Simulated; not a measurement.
Method: DFT PBE, scalar-relativistic, plane waves, PAW. Settings: cutoff 420 eV, Γ-centred meshes spaced at most about 0.3 Å⁻¹, and about 0.25 Å⁻¹ or finer for metals (2π included), Gaussian smearing. No spin polarisation.

Temperature and zero-point effects are left out.

Two relaxed structures of Be₂ZnSe₃:

A. Space group P6mm (No. 183), hexagonal, a = 7.173 Å, c = 2.961 Å. Be is surrounded by 3 Se at 2.15 Å; Zn has 2 Zn at 2.96 Å; Se has 2 Be at 2.15 Å.

B. Space group P-4m2 (No. 115), tetragonal, a = 3.470 Å, c = 11.954 Å. Around Be lie 1 Se at 2.20 Å and 4 Se at 2.52 Å; Zn is surrounded by 4 Se at 2.45 Å; Se on a site of symmetry 2mm has 1 Be at 2.20 Å and 4 Be at 2.52 Å; around Se on a site of symmetry -4m2 lie 4 Zn at 2.45 Å.

**Question.** Which is lower in energy, and by how much?

**Answer.** B is lower, by 0.34 eV/atom. A has space group P6mm (No. 183), 22.0 Å³/atom and no gap on its mesh; B has space group P-4m2 (No. 115), 24.0 Å³/atom and no gap. Counting Se atoms around Be and Zn (those within 1.25 times the shortest such distance or 1.15 times the sum of covalent radii; a plus sign parts nearer from farther groups; the shortest distance is added where it is long for a bond), A has Be 3, Zn 6 from 3.6 Å and B has Be 1+4, Zn 4. Both come from invented guesses. The lowest form computed isn't among them: it has space group P1 (No. 1), 20.1 Å³/atom and lies 0.31 eV/atom below the best shown.

No dispersion correction is applied, so the spacing and binding between layers, chains or molecules are poorly described (P-4m2), and this can change margins and order among such cells. The zero gap of P6mm, P-4m2 may come from the functional, which often closes small gaps. Cells relaxed within their symmetry can be saddle points. Some candidate types were left out of the draw beforehand, so a known form may be missing.
